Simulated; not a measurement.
An input:

```yaml
crystal:
  lattice:
    - [-1.8664054811, 1.5334497129, 1.3681013643]
    - [1.5334497129, -1.8664054811, 1.3681013643]
    - [3.4557394981, 3.4557394981, -1.9779104635]
  atoms:
    - { symbol: Re, position: [0.9583475155, 0.0416524845, 0.0] }
    - { symbol: Re, position: [0.7916524845, 0.2083475155, 0.5] }
hamiltonian:
  xc: pbe
  pseudopotentials:
    kind: paw
    paw:
      Re: "pseudopotentials/Re.paw"
basis:
  ecutwfc: 420
  fft_grid_basis: typed
kpoints:
  mp_grid: { grid: [24, 24, 12], shift: [0, 0, 0] }
magnetization:
  spin_polarized: false
scf:
  occupations: { method: fermi_dirac, width: 0.1 }
```

Output

```
Engine: dft, x86_64-unknown-linux-gnu
Pseudopotentials: kind: paw
Pseudopotential: Re, paw, valence charge 15, recommended cutoff 420 eV (normal) 
Functional definition: PBE
  parameter kappa = 0.804
  parameter beta = 0.06672455060314922
  exchange = pbe_x(kappa = kappa, mu = beta*pi^2/3)
  correlation = pbe_c(beta = beta)
Crystal: 2 atoms, lattice volume = 29.909 Å³
Basis set: ecut = 420 eV, 579 PW (Γ)
Bands: 19, of which v1, the nominal top of the filled ones, is band 15 counted from 1 (14 counted from 0)
Symmetry: 4 space group operations
Space group: C2/c (ITA 15), of the structure as read, at distance tolerance 3.1e-5 Å
k-points: 1814 of 6912
Non-local potential: Re, projectors of the file, l = 0: 3, l = 1: 2, l = 2: 2, l = 3: 1
PAW form: soft (Blöchl's): semilocal exchange-correlation on the pseudo side does not see the compensation charge
PAW one-centre angular grid: Re, 590 points (default); XC on 64 Gauss nodes
Initial density: superposition of atomic densities (neutral atoms: chi_scale 0, normalization atom), corrected by the library's trained network
Initial wavefunctions: pseudopotential atomic-orbital guess
Functional: x = pbe(κ = 0.804, μ = 0.2195149727645171), c = pbe(β = 0.06672455060314922)
SCF iter   1: F=—  HF=-21736.177083 eV  |F-HF|=—  |Δ(HF+E_count)|=         —  Δρ=7.68e-3  dr2=6.04e-3  ethr=1.77e-3  ⟨swp⟩=5.1  Hψ=152392  notcnv=0
SCF iter   2: F=—  HF=-21736.179705 eV  |F-HF|=—  |Δ(HF+E_count)|=   2.62e-3  Δρ=4.60e-3  dr2=2.28e-3  ethr=2.01e-5  ⟨swp⟩=1.4  Hψ=53153  notcnv=0
SCF iter   3: F=—  HF=-21736.180846 eV  |F-HF|=—  |Δ(HF+E_count)|=   1.14e-3  Δρ=2.46e-4  dr2=6.13e-6  ethr=7.60e-6  ⟨swp⟩=2.3  Hψ=45783  notcnv=0
SCF iter   4: F=—  HF=-21736.180846 eV  |F-HF|=—  |Δ(HF+E_count)|=   4.37e-7  Δρ=5.74e-5  dr2=5.31e-7  ethr=2.04e-8  ⟨swp⟩=2.0  Hψ=57593  notcnv=0
iter 5 did not close the SCF: its close was put off for the readings that it lacked (scf_convergence_deferred on its scf_iter line)
SCF iter   5: F=-21736.180846 eV  HF=-21736.180846 eV  |F-HF|=4.74e-9  |Δ(HF+E_count)|=   7.76e-8  Δρ=1.07e-5  dr2=1.84e-8  ethr=1.77e-9  ⟨swp⟩=3.0  Hψ=64283  notcnv=0
SCF iter   6: F=-21736.180846 eV  HF=-21736.180846 eV  |F-HF|=3.27e-11  |Δ(HF+E_count)|=  6.44e-10  Δρ=3.03e-6  dr2=7.93e-10  ethr=6.12e-11  ⟨swp⟩=1.0  Hψ=97819  notcnv=0
SCF 1 converged in 6 iterations: F = -21736.180846 eV  dr2 = 7.93e-10
SCF converged after 6 iterations
Free energy (F): -21736.180846 eV
Harris-Foulkes:  -21736.180846 eV  (|F-HF|=3.27e-11)
Internal energy: -21736.125790 eV  (E = F + TS)
E sigma→0 (E₀):  -21736.153318 eV
Entropy (-TS):   -0.055056 eV (-27.528 meV/atom)
Fermi energy:    23.540988 eV
--- Per-component energies (eV) ---
  E_band       = -155.742943
  E_kinetic    = 1081.120762
  E_local      = -1541.921360  (includes V_loc(G=0)·N_el)
  E_nonlocal   = 96.871683
  E_hartree    = 551.384126
  E_xc         = -807.707806
  E_vxc        = -607.837189  (∫ρ·V_xc dr)
  E_paw        = -17317.854224  (= ΣΔE_a)
  E_vpaw       = -286.744830  (= ΣTr[D̂ρ^β])
  E_aug_tail   = -0.000151  (compensation charges beyond the density's cutoff)
  E_ewald      = -3798.018820
  E_smearing   = -0.055056  (= −TS)
  E_closure    = 0.000000  (closes the sum)
  Σ components = -21736.180846   (vs F -21736.180846, Δ=0.00e0)
```

Launched by

```sh
dft run input.yaml --threads 1 --pin off --max-ram 3584MiB --backend cpu --events-out ev --progress --plain --runs-dir out
```

On 1 thread of Intel(R) Xeon(R) Platinum 8259CL CPU @ 2.50GHz (Skylake/Cascade Lake) (shared host) this took about 64 s of wall time and 64 s of CPU time.
